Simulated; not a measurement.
An input:

```yaml
crystal:
  lattice:
    - [2.4263499585, 0.0, 0.0]
    - [-1.2131749793, 2.1012807026, 0.0]
    - [0.0, 0.0, 4.4017811386]
  atoms:
    - { symbol: Cr, position: [0.3333333333, 0.6666666667, 0.25] }
    - { symbol: Cr, position: [0.6666666667, 0.3333333333, 0.75] }
hamiltonian:
  xc: r2scan
  pseudopotentials:
    kind: paw
    paw:
      Cr: "pseudopotentials/Cr.paw"
basis:
  ecutwfc: 500
  fft_grid_basis: typed
kpoints:
  mp_grid: { grid: [16, 16, 8], shift: [0, 0, 0] }
magnetization:
  spin_polarized: false
scf:
  occupations: { method: fermi_dirac, width: 0.1 }
  lower_state_search: "off"
output:
  stress: true
```

Terminal output

```
Engine: dft, x86_64-unknown-linux-gnu
Pseudopotentials: kind: paw
Pseudopotential: Cr, paw, valence charge 14, recommended cutoff 500 eV (meta_gga) 
Functional definition: r2SCAN
  parameter k0 = 0.174
  parameter k1 = 0.065
  parameter a1 = 4.9479
  exchange = r2scan_x(k0 = k0, k1 = k1, a1 = a1)
  correlation = r2scan_c
Crystal: 2 atoms, lattice volume = 22.442 Å³
Basis set: ecut = 500 eV, 563 PW (Γ), exchange–correlation on 72×72×144 points (64 copies of the dense FFT grid, shifted against one another)
Bands: 18, of which v1, the nominal top of the filled ones, is band 14 counted from 1 (13 counted from 0)
Symmetry: 24 space group operations
Space group: P63/mmc (ITA 194), of the structure as read, at distance tolerance 2.8e-5 Å
k-points: 150 of 2048
Non-local potential: Cr, projectors of the file, l = 0: 3, l = 1: 2, l = 2: 3, l = 3: 1
PAW form: soft (Blöchl's): semilocal exchange-correlation on the pseudo side does not see the compensation charge
PAW frozen core: Cr, regenerated for the run's functional (the file was generated under x = pbe(κ = 0.804, μ = 0.2195149727645171), c = pbe(β = 0.06672455060314922))
PAW one-centre angular grid: Cr, 590 points (default); XC on 160 Gauss nodes
Initial density: superposition of atomic densities (neutral atoms: chi_scale 0, normalization atom), corrected by the library's trained network
Initial wavefunctions: pseudopotential atomic-orbital guess
Functional: x = r2scan, c = r2scan; τ floored in thin density (d = 2e-4 eV/Å³)
SCF iter   1: F=-6763.957592 eV  HF=-6763.970018 eV  |F-HF|=1.24e-2  |Δ(HF+E_count)|=         —  Δρ=1.18e-2  dr2=1.70e-2  dr2_τ=1.78e-2  ethr=1.77e-3  ⟨swp⟩=3.8  Hψ=10330  notcnv=0
SCF iter   2: F=-6763.972198 eV  HF=-6763.970660 eV  |F-HF|=1.54e-3  |Δ(HF+E_count)|=   6.42e-4  Δρ=5.18e-3  dr2=1.78e-3  dr2_τ=4.86e-4  ethr=6.07e-5  ⟨swp⟩=2.3  Hψ=6653  notcnv=0
SCF iter   3: F=-6763.972455 eV  HF=-6763.971954 eV  |F-HF|=5.01e-4  |Δ(HF+E_count)|=   1.29e-3  Δρ=2.67e-3  dr2=3.53e-4  dr2_τ=1.08e-4  ethr=6.37e-6  ⟨swp⟩=2.3  Hψ=4039  notcnv=0
SCF iter   4: F=-6763.972544 eV  HF=-6763.972547 eV  |F-HF|=2.90e-6  |Δ(HF+E_count)|=   5.93e-4  Δρ=3.54e-4  dr2=1.04e-5  dr2_τ=1.81e-6  ethr=1.26e-6  ⟨swp⟩=2.9  Hψ=5500  notcnv=0
SCF iter   5: F=-6763.972555 eV  HF=-6763.972555 eV  |F-HF|=1.57e-7  |Δ(HF+E_count)|=   8.27e-6  Δρ=5.92e-5  dr2=2.58e-7  dr2_τ=6.76e-8  ethr=3.72e-8  ⟨swp⟩=2.0  Hψ=3650  notcnv=0
SCF iter   6: F=-6763.972555 eV  HF=-6763.972555 eV  |F-HF|=2.85e-9  |Δ(HF+E_count)|=   2.07e-7  Δρ=1.13e-5  dr2=1.32e-8  dr2_τ=8.78e-10  ethr=3.57e-10  ⟨swp⟩=4.0  Hψ=8501  notcnv=0
SCF 1 converged in 6 iterations: F = -6763.972555 eV  dr2 = 1.32e-8
SCF converged after 6 iterations
Free energy (F): -6763.972555 eV
Harris-Foulkes:  -6763.972555 eV  (|F-HF|=2.85e-9)
Internal energy: -6763.889078 eV  (E = F + TS)
E sigma→0 (E₀):  -6763.930817 eV
Entropy (-TS):   -0.083477 eV (-41.739 meV/atom)
Fermi energy:    19.888207 eV
--- Per-component energies (eV) ---
  E_band       = -302.302326
  E_kinetic    = 690.744198
  E_local      = -2313.350910  (includes V_loc(G=0)·N_el)
  E_nonlocal   = 159.492063
  E_hartree    = 1017.052060
  E_xc         = -276.585879
  E_vxc        = -402.671607  (∫ρ·V_xc dr)
  E_paw        = -2405.920589  (= ΣΔE_a)
  E_vpaw       = -496.109731  (= ΣTr[D̂ρ^β])
  E_aug_tail   = 0.000441  (compensation charges beyond the density's cutoff)
  E_vtau       = 25.482240  (kinetic-family band-sum trace: ∫τ·v_τ [+ j·A + Jᵃ·Aᵃ] dr)
  E_ewald      = -3634.775807
  E_core_change = -0.544655  (= ΣΔE_core)
  E_smearing   = -0.083477  (= −TS)
  E_closure    = 0.000000  (closes the sum)
  Σ components = -6763.972555   (vs F -6763.972555, Δ=0.00e0)
--- Stress (GPa, compression-positive) ---
       11.779078       0.000000       0.000000
        0.000000      11.779078       0.000000
        0.000000       0.000000      10.395218
  P = ⅓ Tr σ = 11.3178 GPa (113.178 kbar)
```

Command:

```sh
dft run input.yaml --threads 1 --pin off --max-ram 3584MiB --backend cpu --events-out ev --progress --plain --runs-dir out
```

On 1 thread of Intel(R) Xeon(R) Platinum 8259CL CPU @ 2.50GHz (Skylake/Cascade Lake) (shared host) this took about 7.8 s of wall time and 7.7 s of CPU time.
